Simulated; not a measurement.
Structure: AlGaAs2 as one 8-atom ordering (I4_1/amd) on the rocksalt lattice, at its r2SCAN minimum. Space group I4_1/amd (No. 141), tetragonal; conventional cell a = 5.274 Å, c = 10.736 Å, 18.67 Å³ an atom. Al has 6 As at 2.63–2.64 Å; As has 3 Al at 2.63–2.64 Å and 3 Ga at 2.64–2.74 Å; Ga has 6 As at 2.64–2.74 Å.

```cif
data_structure
_symmetry_space_group_name_H-M 'I4_1/amd:1'
_symmetry_Int_Tables_number 141
_cell_length_a 5.2743
_cell_length_b 5.2743
_cell_length_c 10.7361
_cell_angle_alpha 90.000
_cell_angle_beta 90.000
_cell_angle_gamma 90.000
_cell_volume 298.66
loop_
_atom_site_label
_atom_site_type_symbol
_atom_site_symmetry_multiplicity
_atom_site_Wyckoff_symbol
_atom_site_fract_x
_atom_site_fract_y
_atom_site_fract_z
_atom_site_occupancy
Al1 Al 4 a 0.00000 0.50000 0.25000 1
As1 As 8 e 0.00000 0.50000 0.00548 1
Ga1 Ga 4 b 0.50000 0.00000 0.25000 1
```

The questions ask for values computed with an electronic-structure code on this geometry. Values at 0 K without nuclear motion; no magnetic order is allowed, and the phase may be a hypothetical one.

Question: What gap does r2SCAN give, and where are the band edges?

Answer: With r2SCAN the bands overlap by 2.05 eV (counted from 1, band 46 peaks at Γ–X (0.70 of the way from Γ) and band 47 bottoms out at M): no gap.

Question: What does PBE give for the gap (8×8×8 mesh)?

Answer: PBE gives no gap: the lowest nominally empty band dips 1.97 eV below the top of the last filled one (its bottom at M–S (0.10 of the way from M), the top at Γ–X (0.70 of the way from Γ)), so the cell is a metal or semimetal at this level.

Question: Estimate the gap with PBE+SOC on 8×8×8.

Answer: PBE+SOC gives no gap: the lowest nominally empty band dips 1.94 eV below the top of the last filled one (its bottom at k = (3/8, -1/2, -1/2), the top at Γ–X (0.70 of the way from Γ)), so the cell is a metal or semimetal at this level. Spin-orbit coupling itself accounts for +0.038 eV.

Question: What do these levels agree on?

Answer: No level opens a gap, but no hybrid is among them, and semilocal functionals can close a real gap.

Only the levels marked +SOC include spin-orbit coupling.

Where an edge lies off the special points, it is a point of the mesh or the k point where a search put PBE's edge or least direct gap, reused for the other functionals, whose own edges may lie a little apart.

Coordinates of k points refer to the reciprocal vectors of the primitive cell of the runs.

Timing: 5 timed runs behind this (inputs of 8 atoms) took 18 to 55 s of wall time each (median 32 s), on 2 threads of AMD EPYC 7R13 (Zen 3), plus one NVIDIA H100 GPU for one of the runs. For example: PBE band structure, 18 s on 2 threads; r2SCAN single point, 27 s on 2 threads; PBE relaxation, 40 s on 2 threads; r2SCAN relaxation, 55 s on 2 threads. Launch command of the longest: `dft run input.yaml --threads 2 --pin off --max-ram 29491MiB --backend cpu --events-out ev --progress --plain --runs-dir out`. Each time covers all that its run computed. The hosts were shared with other jobs. The program was a development build.
